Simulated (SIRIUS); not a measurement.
BeTe:

```
Be Te
1.0
     0.00000    2.68031    2.68031
     2.68031    0.00000    2.68031
     2.68031    2.68031    0.00000
Be Te
1 1
Cartesian
  2.6803 2.6803 2.6803
  0.0000 0.0000 0.0000
```

The cell was built by a generator and needn't be a form met in nature.

```yaml
Program: SIRIUS 7.10.0
Task: single point
Functional: PBE
Potentials_or_basis: PseudoDojo 0.4.1 PBE standard (scalar relativistic)
Cutoff: 1202 eV
Density_cutoff: 4809 eV
k_mesh: 9 × 9 × 9
Occupations: fermi-dirac, width 0.05 eV
Spin: no spin polarisation
```

On this cell: pressure 0.1 GPa; largest force zero by symmetry; band gap on the k mesh none (metal or under the smearing width).

The same run follows on a disturbed copy (atoms moved at random, drawn with an rms of 0.05 Å):

```
Be Te
1.0
     0.00000    2.68031    2.68031
     2.68031    0.00000    2.68031
     2.68031    2.68031    0.00000
Be Te
1 1
Cartesian
  2.6406 2.6453 2.6475
  0.0159 0.0178 0.0231
```

Question: What changes?

Answer: The energy (extrapolated to zero smearing) moves by -1.3 meV/atom; pressure 0.3 GPa; largest force 0.052 eV/Å; band gap on the k mesh none (metal or under the smearing width).

Forces in eV/Å, atoms in the order of the input:
```
Be  -0.030 -0.029 -0.030
Te   0.030  0.029  0.030
```

The energy falls, though the first cell shows no forces: that form is unstable against this distortion, unless noise or another electronic state is at work.

Time and hardware: of two timed runs behind this (PBE single point; inputs of 2 atoms), the shorter needed 47 s of wall time and the longer 7.4 min, on one thread of Arm Neoverse V1. The hosts were shared, so the times are rough.
